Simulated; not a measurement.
Computed with DFT PBE, scalar-relativistic, plane waves, PAW. Cutoff 420 eV, Γ-centred meshes of about 0.25 Å⁻¹ or finer for metals and 0.3 Å⁻¹ for insulators (2π included), Gaussian smearing. No spin polarisation.

Relaxed structures of Be₄ZnTe, with energies over the first row. Coordination counts Be or Zn atoms around Te (for each partner element, those within 1.25 times its shortest distance or 1.15 times the sum of covalent radii, where it is the nearest in units of that sum or under 1.3).

```csv
#,form,sites,V (Å³/atom),coordination,ΔE (meV/atom)
1,P-3,"Be 6g, 2c; Zn 2d; Te 2d",15.2,Te 3,0
2,P3,"Be 3d, 1c; Zn 1a; Te 1b",14.7,Te 6,36
```

A further structure, relaxed alike:

```
Be Zn Te
1.0
     2.15261   -5.46019    0.00000
     2.15261    5.46019    0.00000
     0.00000    0.00000    3.77653
Be Zn Te
4 1 1
Direct
  0.76434 0.23566 0.00000
  0.23566 0.76434 0.00000
  0.50000 0.00000 0.50000
  0.00000 0.50000 0.50000
  0.50000 0.50000 0.50000
  0.00000 0.00000 0.00000
```

Problem. Place it among the others.

Solution. It is the highest, 143 meV/atom above row 1, with space group Cmmm (No. 65) and 14.8 Å³/atom. Counting Be or Zn atoms around Te, this cell has Te 6 and row 1 has Te 3. Around Be on a site of symmetry m2m lie 6 Be at 2.18 Å and 1 Te at 2.57 Å; Be on a site of symmetry 2/m is surrounded by 6 Be at 2.15–2.18 Å and 2 Zn at 2.93 Å; Zn is surrounded by 4 Te at 2.86 Å, 4 Be at 2.93 Å and 4 Be at 3.45 Å; Te has 2 Be at 2.57 Å and 4 Zn at 2.86 Å.

Even the lowest cell shown lies +0.19 eV/atom against the elements' standard structures at this level. Spin–orbit coupling, which can matter for Te, is left out. With atoms moved at random, row 2 (by 90 meV/atom) fell into a lower structure. Row 1 and the further cell had no clear such test and can be saddle points. Some structure types and database cells were kept out of the candidates from the start, so a known form may be missing.

Timing: 3 of the runs behind this (PBE cell relaxation; inputs of 6 to 12 atoms) took 34 s to 2.3 min of wall time each, on one thread of Intel Xeon 6975P-C (Granite Rapids). Launch command: `dft run input.yaml --threads 1 --pin off --max-ram 2560MiB --backend cpu --events-out ev --progress --plain --runs-dir out`. The hosts were shared, so the times are rough. The program was a development build.
